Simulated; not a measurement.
## Is this PbS structure a true minimum?

The cell was reached from a generator's guess, though it ends in a space group that the Crystallography Open Database lists for this formula.

Theory: DFT PBE, scalar-relativistic, plane waves, PAW. Plane waves to 420 eV, a k mesh through Γ of 10×10×10 on the computed 2-atom cell and Gaussian smearing (0.02 eV); no spin polarisation.

The cell below (2 atoms, space group Fm-3m (No. 225)) is relaxed within its symmetry.

```yaml
crystal:
  lattice:
    - [0.00000, 3.00503, 3.00503]
    - [3.00503, 0.00000, 3.00503]
    - [3.00503, 3.00503, 0.00000]
  atoms:
    - { symbol: Pb, position: [0.50000, 0.50000, 0.50000] }
    - { symbol: S, position: [0.00000, 0.00000, 0.00000] }
```

For the test a repeat of it with 4 atoms (edges 4.25, 4.25, 7.36 Å) was strained at random (σ = 1.5 % a component), the atoms were moved at random (σ = 0.15 Å), and all was relaxed again on a coarse 6×6×6 mesh (in the run’s order of axes) with 0.10 eV smearing, with no symmetry imposed.

Spin–orbit coupling, which can matter for Pb, is left out.

Problem. What happens?

Solution. It returns, within 1 meV/atom of the unmoved cell on that mesh and with the same symmetry when read at 0.1 Å (P1 at 0.01 Å, so small strains and shifts remain). No instability shows in this cell; modes of other wave vectors, which need another repeat, aren't tested.

Wall times, where recorded: PBE single point (4 atoms), 3.1 s; PBE cell relaxation (2 runs, 2 to 4 atoms), 4.9 to 88 s each. They ran on one thread of Intel Xeon Platinum 8488C (Sapphire Rapids). Launch command: `dft run input.yaml --threads 1 --pin off --max-ram 2048MiB --backend cpu --events-out ev --progress --plain --runs-dir out`. This isn't a like-for-like benchmark. The hosts were shared, and the program was a development build.
